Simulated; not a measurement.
All numbers below come from DFT PBE, scalar-relativistic, plane waves, PAW. All cells share a 420 eV cutoff and Γ-centred k meshes spaced at most about 0.3 Å⁻¹ (about 0.25 or finer for metals, 2π included). No spin polarisation.

These are static total energies at zero pressure.

Two relaxed structures of Hf2ZrGe2:

A.

```
CELL_PARAMETERS angstrom
-2.02030 3.02629 3.99026
2.02030 -3.02629 3.99026
2.02030 3.02629 -3.99026
ATOMIC_POSITIONS crystal
Zr 0.00000 0.00000 0.00000
Hf 0.70570 0.20570 0.50000
Hf 0.29430 0.79430 0.50000
Ge 0.29096 0.50000 0.79096
Ge 0.70904 0.50000 0.20904
```

B.

```
CELL_PARAMETERS angstrom
7.20732 0.00000 0.00000
0.00000 7.20732 0.00000
0.00000 0.00000 3.70010
ATOMIC_POSITIONS crystal
Zr 0.00000 0.00000 0.00000
Zr 0.50000 0.50000 0.00000
Hf 0.17081 0.67081 0.50000
Hf 0.32919 0.17081 0.50000
Hf 0.82919 0.32919 0.50000
Hf 0.67081 0.82919 0.50000
Ge 0.37014 0.87014 0.00000
Ge 0.12986 0.37014 0.00000
Ge 0.62986 0.12986 0.00000
Ge 0.87014 0.62986 0.00000
```

Question: Which would you expect to be lower, and how large is the difference?

Answer: B is lower, by 214 meV/atom. A has space group Immm (No. 71), 19.5 Å³/atom and no gap on its mesh; B has space group P4/mbm (No. 127), 19.2 Å³/atom and no gap. A holds Ge–Ge pairs (shortest 2.53 Å); in B the shortest Ge–Ge distance is 2.65 Å, near bonding range too. In A, Zr has 4 Ge at 2.68 Å, 4 Hf at 3.10 Å and 4 Hf at 3.44 Å; Hf has 6 Ge at 2.89–2.94 Å, 2 Zr at 3.10 Å, 1 Hf at 3.28 Å, 2 Zr at 3.44 Å and 4 Hf at 3.71 Å; Ge has 1 Ge at 2.53 Å, 2 Zr at 2.68 Å and 6 Hf at 2.89–2.94 Å. In B, around Zr lie 4 Ge at 2.83 Å, 8 Hf at 3.25 Å and 2 Zr at 3.70 Å; around Hf lie 6 Ge at 2.75–2.86 Å and 4 Zr at 3.25 Å; around Ge lie 1 Ge at 2.65 Å, 6 Hf at 2.75–2.86 Å and 2 Zr at 2.83 Å. Both come from invented guesses. The lowest form computed isn't among them: it has space group Cmmm (No. 65), 19.2 Å³/atom and lies 22 meV/atom below the best shown.

Spin–orbit coupling, which can matter for Hf, is left out. Cells relaxed within their symmetry can be saddle points. Some structure types and database cells were kept out of the candidates from the start, so a known form may be missing.
